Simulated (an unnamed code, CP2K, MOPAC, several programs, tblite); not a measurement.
Energy against volume for InGa3N4 as one 8-atom ordering (Pmm2) on the zincblende lattice, at fixed shape and fractional coordinates, computed by several methods (PBE and r2SCAN, where shown, with plane waves in the unnamed code); the cell shown is that of r2SCAN. With free coordinates or axes held, a curve is too stiff, and on another method's shape its minimum isn't the method's own volume. It is orthorhombic, Pmm2 (No. 25); conventional cell a = 3.256 Å, b = 6.553 Å, c = 4.622 Å, 12.33 Å³ an atom. Around Ga lie 4 N at 1.95–1.98 Å; around N lie 3 Ga at 1.94–1.96 Å and 1 In at 2.14 Å; around Ga lie 4 N at 1.94–1.98 Å; around N lie 4 Ga at 1.98 Å; around In lie 4 N at 2.12–2.14 Å; around N lie 2 Ga at 1.95 Å and 2 In at 2.12 Å. No spin polarisation and no zero-point or thermal motion; the cell was built from a prototype and may be hypothetical. Energies count from each curve's lowest point; fits are third-order Birch-Murnaghan.

```yaml
crystal:
  lattice:
    - [3.25611, 0.00000, 0.00000]
    - [0.00000, 6.55336, 0.00000]
    - [0.00000, 0.00000, 4.62228]
  atoms:
    - { symbol: Ga, position: [0.00000, 0.75989, 0.99969] }
    - { symbol: N, position: [0.50000, 0.76847, 0.23561] }
    - { symbol: Ga, position: [0.50000, 0.00000, 0.49711] }
    - { symbol: N, position: [0.00000, 0.00000, 0.73966] }
    - { symbol: Ga, position: [0.00000, 0.24011, 0.99969] }
    - { symbol: N, position: [0.50000, 0.23153, 0.23561] }
    - { symbol: In, position: [0.50000, 0.50000, 0.49858] }
    - { symbol: N, position: [0.00000, 0.50000, 0.79403] }
```

PM7 (MOPAC), on the shape of the cell shown, as a cluster of 96 atoms at the zone centre:
```
V (Å³/atom)  E (meV/atom)
     10.850        303.13
     11.589         87.29
     12.329          0.00
     13.069          6.08
     13.809         79.94
```
V₀ = 12.63 Å³ an atom and B₀ = 300 GPa.

Task: r2SCAN, on the shape of its own relaxed cell, gives
```csv
V (Å³/atom),E (meV/atom)
11.589,27.79
11.959,6.54
12.329,0.00
12.699,5.98
13.069,22.58
```
What equilibrium volume and bulk modulus follow?

Result: V₀ = 12.33 Å³ an atom and B₀ = 180 GPa.

PBE/DZVP (CP2K), on the shape of the cell shown:
```tsv
V (Å³/atom)	E (meV/atom)
10.850	217.25
11.589	79.00
12.329	13.14
13.069	0.00
13.809	26.72
```
V₀ = 12.91 Å³ an atom and B₀ = 158 GPa.

Task: GFN2-xTB (tblite), on the shape of the cell shown, as a cluster of 96 atoms at the zone centre, gives
```csv
V (Å³/atom),E (meV/atom)
10.850,22.71
11.589,0.00
12.329,15.49
13.069,57.00
13.809,115.92
```
What equilibrium volume and bulk modulus follow?

Result: V₀ = 11.61 Å³ an atom and B₀ = 127 GPa.

light PBE (260 eV, its own mesh), on the shape of the cell shown:
```csv
V (Å³/atom),E (meV/atom)
11.343,110.12
11.836,73.30
12.329,26.93
12.822,1.08
13.315,0.00
13.809,47.81
```
The points scatter about a smooth fit, as a low cutoff and a light mesh can make them, so no fit is quoted.

Wall times, where recorded: PBE single point in the unnamed code (6 runs, 8 atoms), 1.4 to 2.2 s each on 2 threads; r2SCAN single point in the unnamed code (5 runs, 8 atoms), 16 to 22 s each on 2 threads. They ran on Arm Neoverse V1. Each time covers all that its run computed. The hosts were shared with other jobs. The unnamed code was a development build.
